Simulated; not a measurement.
# Zn started in the second kind of void in spinel ZnAl2O4, 57 atoms, charge +2, part 2 of 2

unnamed code, PAW.

## (3) HSE06 single point

Input file in.yaml:

```yaml
crystal:
  lattice:
    - [8.090807, 0.000000, 0.000000]
    - [0.000000, 8.090807, 0.000000]
    - [0.000000, 0.000000, 8.090807]
  atoms:
    - { symbol: Zn, position: [0.871351, 0.375663, 0.376464] }
    - { symbol: Zn, position: [0.361573, 0.894125, 0.389051] }
    - { symbol: Zn, position: [0.374872, 0.375612, 0.879967] }
    - { symbol: Zn, position: [0.123118, 0.122899, 0.128256] }
    - { symbol: Zn, position: [0.884223, 0.893512, 0.867241] }
    - { symbol: Zn, position: [0.726073, 0.700387, 0.025076] }
    - { symbol: Zn, position: [0.623123, 0.122824, 0.628357] }
    - { symbol: Zn, position: [0.123228, 0.622746, 0.628280] }
    - { symbol: Zn, position: [0.519813, 0.700933, 0.232153] }
    - { symbol: Al, position: [0.494953, 0.004724, 0.000046] }
    - { symbol: Al, position: [0.748216, 0.248344, 0.003146] }
    - { symbol: Al, position: [0.751531, 0.004825, 0.256505] }
    - { symbol: Al, position: [0.003463, 0.490430, 0.001242] }
    - { symbol: Al, position: [0.242665, 0.748618, 0.998794] }
    - { symbol: Al, position: [0.996548, 0.003364, 0.501856] }
    - { symbol: Al, position: [0.496111, 0.490340, 0.508534] }
    - { symbol: Al, position: [0.245941, 0.251824, 0.505488] }
    - { symbol: Al, position: [0.242840, 0.490306, 0.255169] }
    - { symbol: Al, position: [0.498071, 0.248324, 0.253338] }
    - { symbol: Al, position: [0.752725, 0.748756, 0.508870] }
    - { symbol: Al, position: [0.249618, 0.003394, 0.754993] }
    - { symbol: Al, position: [0.750111, 0.490386, 0.747847] }
    - { symbol: Al, position: [0.003729, 0.748673, 0.257769] }
    - { symbol: Al, position: [0.000252, 0.251793, 0.751171] }
    - { symbol: Al, position: [0.493558, 0.748710, 0.747548] }
    - { symbol: O, position: [0.512667, 0.007006, 0.238925] }
    - { symbol: O, position: [0.733705, 0.234014, 0.238747] }
    - { symbol: O, position: [0.512578, 0.233972, 0.017708] }
    - { symbol: O, position: [0.733835, 0.007048, 0.017713] }
    - { symbol: O, position: [0.012071, 0.514820, 0.238538] }
    - { symbol: O, position: [0.242203, 0.735646, 0.238696] }
    - { symbol: O, position: [0.004218, 0.735708, 0.017880] }
    - { symbol: O, position: [0.234309, 0.514787, 0.018023] }
    - { symbol: O, position: [0.016661, 0.018464, 0.734853] }
    - { symbol: O, position: [0.235784, 0.237882, 0.741031] }
    - { symbol: O, position: [0.010366, 0.237921, 0.515616] }
    - { symbol: O, position: [0.229442, 0.018512, 0.522120] }
    - { symbol: O, position: [0.261576, 0.258644, 0.268043] }
    - { symbol: O, position: [0.479131, 0.479224, 0.272144] }
    - { symbol: O, position: [0.483454, 0.258670, 0.489881] }
    - { symbol: O, position: [0.260740, 0.484625, 0.490558] }
    - { symbol: O, position: [0.512797, 0.514907, 0.739324] }
    - { symbol: O, position: [0.733506, 0.735671, 0.747249] }
    - { symbol: O, position: [0.512665, 0.735868, 0.509008] }
    - { symbol: O, position: [0.733355, 0.514903, 0.517091] }
    - { symbol: O, position: [0.758336, 0.764517, 0.263265] }
    - { symbol: O, position: [0.985304, 0.982533, 0.267404] }
    - { symbol: O, position: [0.984296, 0.762999, 0.489418] }
    - { symbol: O, position: [0.762176, 0.982542, 0.490362] }
    - { symbol: O, position: [0.762849, 0.258769, 0.766655] }
    - { symbol: O, position: [0.985493, 0.484656, 0.765818] }
    - { symbol: O, position: [0.984741, 0.258763, 0.988545] }
    - { symbol: O, position: [0.767089, 0.479174, 0.984109] }
    - { symbol: O, position: [0.262035, 0.763034, 0.767227] }
    - { symbol: O, position: [0.484037, 0.982476, 0.766235] }
    - { symbol: O, position: [0.488108, 0.764409, 0.993367] }
    - { symbol: O, position: [0.261086, 0.982475, 0.989306] }
  symmetry: { detect: false }
kpoints:
  mp_grid: { grid: [1, 1, 1], shift: [0.25, 0.25, 0.25] }
hamiltonian:
  xc: hse06
total_charge: 2
scf:
  occupations: { method: fermi_dirac, width: 0.01 }
output:
  forces: true
  eigenvalues: true
  populations: true
  charged_corrections: { epsilon: 8.5 }
  eigenstates: { kpoints: [[0.25, 0.25, 0.25]], e_range: [-6.0, 6.0], localisation: true }
```

Launch:

```sh
dft run in.yaml --threads 8 --pin off --max-ram 13300MiB --runs-dir r --events-out ev --progress --plain
```

The log of the run:

```text
Pseudopotentials: kind: paw
Functional definition: HSE06
  parameter a = 0.25
  parameter omega = 0.11/bohr
  exchange = pbe_x - a*pbe_x_sr(omega) + a*exact_x_sr(omega)
  correlation = pbe_c
Crystal: 57 atoms, lattice volume = 529.634 Å³
Basis set: ecut = 420 eV, 10395 PW (Γ), exchange–correlation on 120×120×120 points (8 copies of the dense FFT grid, shifted against one another)
Bands: 230, of which v1, the nominal top of the filled ones, is band 173 counted from 1 (172 counted from 0)
Symmetry: 1 space group operations
k-points: 1
Non-local potential: Zn, projectors of the file, l = 0: 2, l = 1: 2, l = 2: 3, l = 3: 1
Non-local potential: Al, projectors of the file, l = 0: 2, l = 1: 2, l = 2: 1
Non-local potential: O, projectors of the file, l = 0: 2, l = 1: 2, l = 2: 1
PAW form: soft (Blöchl's): semilocal exchange-correlation on the pseudo side does not see the compensation charge
PAW frozen core: Zn, regenerated for the run's functional, and the local potential with it (the file was generated under x = pbe(κ = 0.804, μ = 0.2195149727645171), c = pbe(β = 0.06672455060314922))
PAW frozen core: Al, regenerated for the run's functional, and the local potential with it (the file was generated under x = pbe(κ = 0.804, μ = 0.2195149727645171), c = pbe(β = 0.06672455060314922))
PAW frozen core: O, regenerated for the run's functional, and the local potential with it (the file was generated under x = pbe(κ = 0.804, μ = 0.2195149727645171), c = pbe(β = 0.06672455060314922))
PAW one-centre angular grid: Zn, 590 points (default); XC on 64 Gauss nodes
PAW one-centre angular grid: Al, 110 points (default); XC on 64 Gauss nodes
PAW one-centre angular grid: O, 110 points (default); XC on 96 Gauss nodes
Initial density: superposition of atomic densities (neutral atoms scaled as one to the charged cell's electrons: chi_scale 0, normalization atom), corrected by the library's trained network
Initial wavefunctions: pseudopotential atomic-orbital guess
Functional: x = pbe(κ = 0.804, μ = 0.2195149727645171), c = pbe(β = 0.06672455060314922), warm-up for x = pbe(κ = 0.804, μ = 0.2195149727645171) + 0.25 (exact − pbe) at short range (hse, ω = 0.20786987370883472 Å⁻¹), c = pbe(β = 0.06672455060314922); HSE06 as pw.x's `hse` composes it (authors' and Libxc's form: `xc: wpbeh`)
SCF iter   1: F=—  HF=-56712.662012 eV  |F-HF|=—  |Δ(HF+E_count)|=         —  Δρ=2.39e-2  dr2=1.94e0  ethr=1.77e-3  ⟨swp⟩=12.0  Hψ=1285  notcnv=0
preconditioner: auto → none  [insulator: Δε(μ)=4.875 eV  Ē_g=16.050 eV  σ=0.010 eV  W_gap=1.00  n_scr=146 (ndim 8)  ℏωp=30.0 eV  f_vac=0.002  D(μ)=0.00/eV (n_scr^D=0)]
iter 2 solved again at ethr=3.06e-5 eV; its pass at ethr=5.59e-4 eV (dr2=1.06e-1 eV) is discarded
SCF iter   2: F=—  HF=-56712.066732 eV  |F-HF|=—  |Δ(HF+E_count)|=   5.95e-1  Δρ=5.33e-3  dr2=1.06e-1  ethr=3.06e-5  ⟨swp⟩=3.0  Hψ=1212  notcnv=0
SCF iter   3: F=—  HF=-56711.954700 eV  |F-HF|=—  |Δ(HF+E_count)|=   1.12e-1  Δρ=2.54e-3  dr2=2.17e-2  ethr=3.06e-5  ⟨swp⟩=5.0  Hψ=724  notcnv=0
SCF iter   4: F=-56711.953076 eV  HF=-56711.951385 eV  |F-HF|=1.69e-3  |Δ(HF+E_count)|=   3.31e-3  Δρ=5.03e-4  dr2=8.59e-4  ethr=6.27e-6  ⟨swp⟩=5.0  Hψ=617  notcnv=0
SCF 1 stopped early in 4 iterations: F = -56711.953076 eV  dr2 = 8.59e-4
Initial density: handed on by an earlier stage of this run
Initial wavefunctions: those handed on with the density
Functional: x = pbe(κ = 0.804, μ = 0.2195149727645171) + 0.25 (exact − pbe) at short range (hse, ω = 0.20786987370883472 Å⁻¹), c = pbe(β = 0.06672455060314922); HSE06 as pw.x's `hse` composes it (authors' and Libxc's form: `xc: wpbeh`)
Exchange kernel: α = 0.2500, screened, ω = 0.2079 Å⁻¹, Wigner–Seitz truncation, v(0) = 785.7326 eV·Å³, q-mesh 1×1×1, nearest image of the exchange supercell L = 8.09 Å, pair-density grid 40×40×40, without the augmentation charges, whose exchange is taken in its separable form (sized by the pseudopotential files, 54×54×54 at the most)
Frozen-core exchange: fock
SCF iter   1: F=—  HF=-56717.107383 eV  |F-HF|=—  |Δ(HF+E_count)|=         —  Δρ=1.78e-2  dr2=8.78e-1  ethr=2.48e-6  ⟨swp⟩=9.0  Hψ=1210  notcnv=0
preconditioner: auto → none  [insulator: Δε(μ)=6.624 eV  Ē_g=18.594 eV  σ=0.010 eV  W_gap=1.00  n_scr=146 (ndim 8)  ℏωp=30.0 eV  f_vac=0.003  D(μ)=0.00/eV (n_scr^D=0)]
SCF iter   2: F=—  HF=-56716.773024 eV  |F-HF|=—  |Δ(HF+E_count)|=   3.34e-1  Δρ=3.92e-3  dr2=6.44e-2  ethr=2.48e-6  ⟨swp⟩=5.0  Hψ=882  notcnv=0
SCF iter   3: F=—  HF=-56716.926012 eV  |F-HF|=—  |Δ(HF+E_count)|=   1.53e-1  Δρ=3.27e-3  dr2=2.59e-2  ethr=2.48e-6  ⟨swp⟩=6.0  Hψ=908  notcnv=0
SCF iter   4: F=—  HF=-56716.919480 eV  |F-HF|=—  |Δ(HF+E_count)|=   6.53e-3  Δρ=5.66e-4  dr2=9.21e-4  ethr=2.48e-6  ⟨swp⟩=4.0  Hψ=718  notcnv=0
SCF iter   5: F=—  HF=-56716.921909 eV  |F-HF|=—  |Δ(HF+E_count)|=   2.43e-3  Δρ=4.65e-4  dr2=8.72e-4  ethr=2.17e-7  ⟨swp⟩=5.0  Hψ=715  notcnv=0
SCF iter   6: F=—  HF=-56716.921875 eV  |F-HF|=—  |Δ(HF+E_count)|=   3.41e-5  Δρ=1.84e-4  dr2=1.53e-4  ethr=2.17e-7  ⟨swp⟩=4.0  Hψ=590  notcnv=0
SCF iter   7: F=-56716.921819 eV  HF=-56716.921831 eV  |F-HF|=1.20e-5  |Δ(HF+E_count)|=   4.36e-5  Δρ=5.27e-5  dr2=2.87e-5  ethr=3.85e-8  ⟨swp⟩=3.0  Hψ=476  notcnv=0
SCF 2 stopped early in 7 iterations: F = -56716.921819 eV  dr2 = 2.87e-5
  Residual-converged pass: ⟨swp⟩=4.0  Hψ=661  notcnv=0  max |occ|·‖R‖ = 5.2e-6 eV (tolerance 6.7e-6 eV)  dr2=2.93e-5  dr2_onsite=5.63e-6  max |Δocc| = 0.0e0
hybrid outer 1: dexx = +1.642e-1 eV, tail = 4.32e-4 eV
SCF iter   1: F=—  HF=-56716.916362 eV  |F-HF|=—  |Δ(HF+E_count)|=         —  Δρ=7.22e-5  dr2=2.42e-5  ethr=6.24e-7  ⟨swp⟩=8.0  Hψ=580  notcnv=0
preconditioner: auto → none  [insulator: Δε(μ)=6.581 eV  Ē_g=18.466 eV  σ=0.010 eV  W_gap=1.00  n_scr=146 (ndim 8)  ℏωp=30.0 eV  f_vac=0.004  D(μ)=0.00/eV (n_scr^D=0)]
SCF iter   2: F=—  HF=-56716.916361 eV  |F-HF|=—  |Δ(HF+E_count)|=   1.18e-6  Δρ=2.17e-5  dr2=2.37e-6  ethr=5.42e-9  ⟨swp⟩=4.0  Hψ=591  notcnv=0
SCF iter   3: F=—  HF=-56716.916367 eV  |F-HF|=—  |Δ(HF+E_count)|=   6.11e-6  Δρ=1.42e-5  dr2=5.24e-7  ethr=4.25e-10  ⟨swp⟩=7.0  Hψ=682  notcnv=0
SCF iter   4: F=—  HF=-56716.916367 eV  |F-HF|=—  |Δ(HF+E_count)|=   4.44e-8  Δρ=5.34e-6  dr2=6.55e-8  ethr=1.33e-10  ⟨swp⟩=3.0  Hψ=427  notcnv=0
SCF iter   5: F=-56716.916367 eV  HF=-56716.916367 eV  |F-HF|=3.89e-8  |Δ(HF+E_count)|=   2.04e-7  Δρ=3.15e-6  dr2=4.28e-8  ethr=1.19e-11  ⟨swp⟩=7.0  Hψ=773  notcnv=0
SCF 3 converged in 5 iterations: F = -56716.916367 eV  dr2 = 4.28e-8
  Residual-converged pass: ⟨swp⟩=2.0  Hψ=402  notcnv=0  max |occ|·‖R‖ = 1.3e-6 eV (tolerance 2.4e-6 eV)  dr2=4.30e-8  dr2_onsite=6.57e-9  max |Δocc| = 0.0e0
[... from here the SCF cycle lines were not kept, up to the last twenty ...]
hybrid outer 2: dexx = +6.471e-6 eV, tail = 1.64e-7 eV, Δε = 4.43e-3 eV (about 1.18e-4 eV left of the loop's levels), ΔF = 5.85e-3 eV/Å (tail 8.02e-4)
NSCF: frozen V_eff on 1 k-points
hybrid SCF converged: 2 outer / 12 inner (+4 warm-up), last move |dexx| = 6.47e-6 eV, tail = 1.64e-7 eV
Stability not checked: this state was not tested for a lower state beside it, because the functional holds exact exchange (a hybrid, or Hartree-Fock), whose exchange loop this test does not read (fock_operator; see scf.lower_state_search)
Free energy (F): -56716.916367 eV
Harris-Foulkes:  -56716.916367 eV  (|F-HF|=3.89e-8)
Internal energy: -56716.916367 eV  (E = F + TS)
E sigma→0 (E₀):  -56716.916367 eV
Fermi energy:    9.804157 eV
--- Per-component energies (eV) ---
  E_band       = 37.651513
  E_kinetic    = 7328.615863
  E_local      = -26700.769353  (includes V_loc(G=0)·N_el)
  E_nonlocal   = 7250.018161
  E_hartree    = 10893.380804
  E_xc         = -3411.661827
  E_vxc        = -3179.657971  (∫ρ·V_xc dr)
  E_exx        = -1075.551647  (= α·E_x^exact, valence–valence)
  E_paw        = -28846.810299  (= ΣΔE_a)
  E_vpaw       = -4296.295083  (= ΣTr[D̂ρ^β])
  E_aug_tail   = 0.076377  (compensation charges beyond the density's cutoff)
  E_ewald      = -22158.409760
  E_core_change = 4.195316  (= ΣΔE_core)
  E_smearing   = -0.000000  (= −TS)
  E_closure    = -0.000003  (closes the sum)
  E_deformation_potential = 35.030477  (in the stress; not in F)
  Σ components = -56716.916367   (vs F -56716.916367, Δ=-7.28e-12)
--- Forces (eV/Å), atoms counted from 1 ---
  atom   1  Zn    -0.02270385     0.01305927    -0.02091141
  atom   2  Zn    -0.09509115     0.09537884     0.10302926
  atom   3  Zn     0.01359120     0.01534706     0.01308597
  atom   4  Zn     0.00715615     0.00810351     0.00704790
  atom   5  Zn     0.09096888     0.10221142    -0.10113017
  atom   6  Zn     0.03778401    -0.01327912    -0.03053913
  atom   7  Zn     0.00787735     0.00843015     0.00544304
  atom   8  Zn     0.00544253    -0.00723061     0.00763103
  atom   9  Zn    -0.03398254    -0.02632869     0.02772503
  atom  10  Al    -0.00520756     0.04070154    -0.00599541
  atom  11  Al    -0.00441953     0.03496251     0.00195503
  atom  12  Al     0.00441452     0.03449993     0.00820666
  atom  13  Al     0.00301643    -0.05262034    -0.01145936
  atom  14  Al    -0.01300819     0.00212367    -0.02572029
  atom  15  Al     0.03596387     0.03940672     0.03614132
  atom  16  Al    -0.00747804    -0.05030968     0.00065071
  atom  17  Al    -0.02069929    -0.02556577     0.01917454
  atom  18  Al    -0.00051418    -0.05354351     0.01133365
  atom  19  Al     0.00548242     0.04215837    -0.00341450
  atom  20  Al     0.01787628     0.00054244     0.00658056
  atom  21  Al    -0.03387137     0.03189208    -0.03878320
  atom  22  Al     0.00763409    -0.05390493    -0.00244639
  atom  23  Al     0.00812932     0.00425753     0.02538410
  atom  24  Al     0.01830029    -0.02311479    -0.02370733
  atom  25  Al    -0.02482618     0.00371146    -0.00883910
  atom  26  O      0.09885441     0.01087431    -0.09122844
  atom  27  O     -0.12194621    -0.18963567    -0.11800586
  atom  28  O      0.12009968    -0.17905557     0.11888674
  atom  29  O     -0.09221778     0.00973675     0.10235129
  atom  30  O      0.17437364     0.13682899    -0.11157555
  atom  31  O     -0.01047141    -0.07616290    -0.08463128
  atom  32  O      0.00019205    -0.06724711     0.08052734
  atom  33  O     -0.16779125     0.13715539     0.11875415
  atom  34  O      0.13534032     0.12617161    -0.12253406
  atom  35  O     -0.12385273    -0.13533166    -0.12599919
  atom  36  O      0.12242368    -0.12163150     0.11954673
  atom  37  O     -0.11273925     0.12408281     0.12342919
  atom  38  O      0.11328974     0.16403974     0.11752374
  atom  39  O     -0.10574375    -0.07668933     0.09154608
  atom  40  O     -0.11971691     0.15356796    -0.11102360
  atom  41  O      0.13713707    -0.14247196    -0.14224528
  atom  42  O      0.12335934     0.13443023    -0.16654814
  atom  43  O     -0.08674033    -0.07856148    -0.00699879
  atom  44  O      0.08045434    -0.06602854     0.01072843
  atom  45  O     -0.10811359     0.13521042     0.17758642
  atom  46  O     -0.01326973     0.04161011    -0.00863374
  atom  47  O     -0.13820570    -0.13427729     0.12960542
  atom  48  O     -0.14724525     0.10066332    -0.14610256
  atom  49  O      0.13620271    -0.13697764    -0.14052972
  atom  50  O      0.11546421     0.16072898     0.11273621
  atom  51  O     -0.14575206    -0.13981385     0.13852309
  atom  52  O     -0.11005511     0.14935112    -0.11169432
  atom  53  O      0.09394824    -0.07826875    -0.10118392
  atom  54  O      0.14768630     0.10834880     0.14504569
  atom  55  O     -0.13921753    -0.13336565     0.12755557
  atom  56  O      0.01402481     0.02494844     0.01568246
  atom  57  O      0.12843294    -0.13301199    -0.14146612
  max |Σ_I F_I| component: 1.07e-4 eV/Å
--- Charged-cell corrections in eV (Makov–Payne, q = +2.000 e, ε = 8.500) ---
  F (periodic)     = -56716.916367  (uncorrected; the corrections below are reported, never added to it)
  E_corr1          = +1.188163  (monopole, q²α_M/2εL)
  F Makov-Payne    = -56715.728204  (F + E_corr1; no measured alignment; for a localised charge, not one spread in a band: unchecked)
--- Band table (eV) ---
  k-point 0: bands = ["-13.9421", "-13.5997", "-13.4996", "-13.4952", "-13.1043", "-12.9631", "-12.9567", "-12.6939", "-12.4264", "-12.2956", "-12.2621", "-12.1127", "-12.0547", "-12.0240", "-11.9644", "-11.9159", "-11.8923", "-11.8334", "-11.8231", "-11.7835", "-11.7292", "-11.6676", "-11.6533", "-11.6017", "-11.5975", "-11.5642", "-11.5432", "-11.4749", "-11.4516", "-11.4378", "-11.4161", "-11.2924", "-0.9203", "-0.7186", "-0.6635", "-0.5376", "-0.4199", "-0.3428", "-0.2861", "-0.2602", "-0.1754", "-0.0712", "-0.0628", "-0.0129", "0.1652", "0.1685", "0.2209", "0.2886", "0.2911", "0.4237", "0.4326", "0.4720", "0.5003", "0.5102", "0.5468", "0.6623", "0.6988", "0.7726", "0.7739", "0.7969", "0.8269", "0.8792", "0.8802", "0.9491", "0.9973", "1.0613", "1.0753", "1.1502", "1.2030", "1.2063", "1.2266", "1.2369", "1.2833", "1.3106", "1.3700", "1.3906", "1.4205", "1.4620", "1.4692", "1.5308", "1.5374", "1.6160", "1.6395", "1.6663", "1.7271", "1.7632", "1.7835", "1.8375", "1.8512", "1.8899", "1.9796", "1.9986", "2.0579", "2.0604", "2.1415", "2.1799", "2.3719", "2.4382", "2.4567", "2.5452", "2.5588", "2.6287", "2.7957", "2.8268", "2.8738", "2.9402", "3.0779", "3.1065", "3.1326", "3.2331", "3.2562", "3.3312", "3.3796", "3.3921", "3.5217", "3.6577", "3.6935", "3.8107", "3.8208", "3.8309", "3.8627", "3.8773", "3.8978", "4.1315", "4.1753", "4.2008", "4.2552", "4.3146", "4.3869", "4.5129", "4.5765", "4.5999", "4.6259", "4.6984", "4.7872", "4.8196", "4.9009", "4.9322", "4.9670", "5.0099", "5.0166", "5.0305", "5.0837", "5.1394", "5.1446", "5.1911", "5.2242", "5.2368", "5.3118", "5.3337", "5.3722", "5.4167", "5.4227", "5.4330", "5.4735", "5.5245", "5.5667", "5.6157", "5.6918", "5.7390", "5.8797", "5.9058", "5.9706", "6.0163", "6.0365", "6.0433", "6.0738", "6.0909", "6.2467", "6.2612", "6.2928", "6.4754", "6.5134", "13.0948", "14.1249", "14.4796", "14.9678", "15.4141", "15.4777", "15.5360", "15.8568", "16.2196", "16.3876", "16.6930", "16.7031", "16.8667", "16.9732", "17.2281", "17.3981", "17.4963", "17.5581", "17.7296", "17.7515", "17.8383", "18.0117", "18.2415", "18.4853", "18.7655", "18.7869", "18.9043", "18.9405", "19.0607", "19.1171", "19.2332", "19.3926", "19.4496", "19.5764", "19.6178", "19.7347", "19.8019", "19.8455", "20.0184", "20.0883", "20.1213", "20.1835", "20.2775", "20.3051", "20.4393", "20.4627", "20.5065", "20.7127", "20.7238", "20.8261", "20.8305", "20.9038", "20.9782", "21.0177", "21.1385", "21.1908", "21.2782"]
--- Löwdin populations: 57 sites ---
  site symbol       q [e]
     0     Zn     10.4294
     1     Zn     10.4558
     2     Zn     10.4291
     3     Zn     10.4341
     4     Zn     10.4556
     5     Zn     10.4539
     6     Zn     10.4340
     7     Zn     10.4320
     8     Zn     10.4539
     9     Al      1.7454
    10     Al      1.7059
    11     Al      1.7412
    12     Al      1.7396
    13     Al      1.7306
    14     Al      1.7209
    15     Al      1.7398
    16     Al      1.7194
    17     Al      1.7352
    18     Al      1.7061
    19     Al      1.7308
    20     Al      1.7166
    21     Al      1.7353
    22     Al      1.7307
    23     Al      1.7193
    24     Al      1.7306
    25      O      6.9326
    26      O      6.9165
    27      O      6.9164
    28      O      6.9325
    29      O      6.9157
    30      O      6.9341
    31      O      6.9334
    32      O      6.9158
    33      O      6.9337
    34      O      6.9236
    35      O      6.9233
    36      O      6.9336
    37      O      6.9241
    38      O      6.9311
    39      O      6.9237
    40      O      6.9235
    41      O      6.9157
    42      O      6.9338
    43      O      6.9338
    44      O      6.9156
    45      O      6.9473
    46      O      6.9199
    47      O      6.9187
    48      O      6.9198
    49      O      6.9241
    50      O      6.9236
    51      O      6.9237
    52      O      6.9311
    53      O      6.9191
    54      O      6.9198
    55      O      6.9468
    56      O      6.9199
  spilling = 0.007944 (of n_electrons = 346.000000)
```

It took 97 s on 8 threads of Intel Xeon Platinum 8488C, shared host; peak memory 2.6 GiB.

Top filled level 6.513 eV, lowest empty level 13.095 eV: 6.58 eV apart at the single k point (¼, ¼, ¼).

Frontier states and how far they spread:

```
level (eV)  spin  filling  atoms sharing it  main element  its share  largest atom
     -0.44  both     2.00              28.0             O       0.80             –
     -0.42  both     2.00              29.4             O       0.80             –
     -0.27  both     2.00              26.4             O       0.82             –
     -0.25  both     2.00              27.0             O       0.83    O36 (0.10)
     -0.22  both     2.00              28.5             O       0.83             –
     -0.04  both     2.00              34.8             O       0.83             –
      0.00  both     2.00              31.3             O       0.84             –
      6.58  both     0.00              30.6             O       0.56             –
```

On these atoms HSE06 leaves forces up to 0.25 eV/Å (on O27), as they were relaxed at another level of theory (and may have been on other k points).

## (4) Summary of results

The summary covers parts 1 to 2.

| level | time | top filled to lowest empty (eV) |
| --- | --- | --- |
| PBEsol, relaxation | 48 s (8 CPU threads) | 4.60 |
| HSE06 | 97 s (8 CPU threads) | 6.58 |

```
     quantity                              value
   relaxation  11 recorded steps, 7.25 eV gained
largest shift                       1.34 Å (Zn6)
```

**In words.** The relaxation lowers the energy by 7.25 eV; the largest shift is 1.34 Å (Zn6). At the same k points, PBEsol gives a spacing 1.98 eV smaller than the 6.58 eV of HSE06. In a defect cell this spacing can involve defect levels, so it need not be the gap.
